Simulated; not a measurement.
A crystal relaxed with r2SCAN has space group R3m:H (No. 160) and a = 4.014 Å, c = 39.520 Å.

| atom | site | x | y | z |
| --- | --- | --- | --- | --- |
| Xx | 3a | 0.0000 | 0.0000 | 0.0024 |
| Xx | 3a | 0.6667 | 0.3333 | 0.0807 |
| In | 3a | 0.3333 | 0.6667 | 0.1639 |
| In | 3a | 0.0000 | 0.0000 | 0.2522 |
| P | 3a | 0.6667 | 0.3333 | 0.0208 |
| P | 3a | 0.3333 | 0.6667 | 0.0992 |
| P | 3a | 0.0000 | 0.0000 | 0.1880 |
| P | 3a | 0.6667 | 0.3333 | 0.2761 |

With r2SCAN the gap is 1.20 eV and direct, at Γ. The HSE06 gap is direct at Γ: 1.62 eV. With PBE the gap is 0.76 eV and direct, at Γ. Meshes: r2SCAN 8×8×8, HSE06 4×4×4, PBE 8×8×8.

**Question.** Which element is Xx?
A. Al
B. Tl
C. Ga
D. B

**Answer.** C. Xx is Ga: an ordered 8-atom cell of InGaP2 on the zincblende lattice (R3m). Around Ga lie 4 P at 2.35–2.43 Å; around Ga lie 4 P at 2.37–2.43 Å; around In lie 4 P at 2.51–2.56 Å; around In lie 4 P at 2.50–2.54 Å; around P lie 4 Ga at 2.37–2.43 Å; around P lie 3 Ga at 2.43 Å and 1 In at 2.56 Å; around P lie 4 In at 2.51–2.54 Å; around P lie 1 Ga at 2.35 Å and 3 In at 2.50 Å.

No spin polarisation and no zero-point or thermal motion; the cell was built from a prototype and may be hypothetical.

The runs are scalar-relativistic, without spin-orbit coupling.

Run times: 6 timed runs behind this (inputs of 8 atoms) took 25 s to 3.8 min of wall time each (median 93 s), on 4 threads of Arm Neoverse V1. Among them: PBE band structure, 25 s; r2SCAN single point, 41 s; r2SCAN relaxation, 63 s; PBE relaxation, 2 min; HSE06 single point, 3.8 min. Each time covers all that its run computed. The hosts were shared, and the program was a development build.
